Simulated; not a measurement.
Method: DFT PBE, scalar-relativistic, plane waves, PAW. Settings: cutoff 420 eV, Γ-centred meshes spaced at most about 0.3 Å⁻¹, and about 0.25 Å⁻¹ or finer for metals (2π included), Gaussian smearing. No spin polarisation.

Each guess is relaxed in cell and atoms at zero pressure, on a coarse mesh first where it starts far from rest and then on a converged one. The steps can't lower the symmetry of the start, but it can rise. Energies are static (0 K, no zero-point motion).

Two unrelaxed guesses for Cd2SnO3:

A.

```
CELL_PARAMETERS angstrom
2.61562 -4.38265 0.00000
2.61562 4.38265 0.00000
0.00000 0.00000 4.10779
ATOMIC_POSITIONS crystal
Cd 0.00000 0.50000 0.50000
Cd 0.50000 0.00000 0.50000
Sn 0.50000 0.50000 0.00000
O 0.16013 0.83987 0.00000
O 0.83987 0.16013 0.00000
O 0.00000 0.00000 0.50000
```

B.

```
CELL_PARAMETERS angstrom
3.28580 0.00000 0.00000
0.00000 3.28580 0.00000
0.00000 0.00000 10.98378
ATOMIC_POSITIONS crystal
Cd 0.50000 0.50000 0.84736
Cd 0.50000 0.50000 0.15264
Sn 0.50000 0.50000 0.50000
O 0.00000 0.00000 0.00000
O 0.00000 0.00000 0.71455
O 0.00000 0.00000 0.28545
```

Task: Which guess leads to the lower structure, and by how much?

Result: B ends lower, by 163 meV/atom. A: Cmmm at 15.7 Å³/atom → Cmmm at 17.5 Å³/atom; B: P4/mmm at 19.8 Å³/atom → P4/mmm at 13.5 Å³/atom. Counting O atoms around Cd and Sn (those within 1.25 times the shortest such distance or 1.15 times the sum of covalent radii; the shortest distance is added where it is long for a bond), the end of A has Cd 4, Sn 2 and the end of B has Cd 8 from 2.6 Å, Sn 8 from 2.7 Å. End of A. Conventional cell: a = 5.715 Å, b = 10.843 Å, c = 3.381 Å. Cd is surrounded by 4 O at 2.26 Å, 2 Cd at 2.86 Å and 2 O at 3.06 Å; Sn has 2 O at 2.24 Å and 4 O at 3.32 Å; O on a site of symmetry m2m is surrounded by 1 Sn at 2.24 Å, 4 Cd at 2.26 Å, 2 O at 3.01 Å, 2 O at 3.38 Å and 2 O at 3.61 Å; 1 more site not described. End of B. Conventional cell: a = 2.990 Å, c = 9.085 Å. Around Cd lie 8 O at 2.56–2.57 Å, 5 Cd at 2.91–2.99 Å and 1 Sn at 3.09 Å; around Sn lie 8 O at 2.68 Å, 4 Sn at 2.99 Å and 2 Cd at 3.09 Å; O on a site of symmetry 4mm has 4 Cd at 2.56 Å, 4 Sn at 2.68 Å, 5 O at 2.90–2.99 Å and 1 O at 3.28 Å; 1 more site not described.

Ends held by symmetry can be saddle points. Neither end is the lowest form computed: that has space group P4mm (No. 99) and lies 0.47 eV/atom below the better end. Some structure types and database cells were kept out of the candidates from the start, so a known form may be missing.
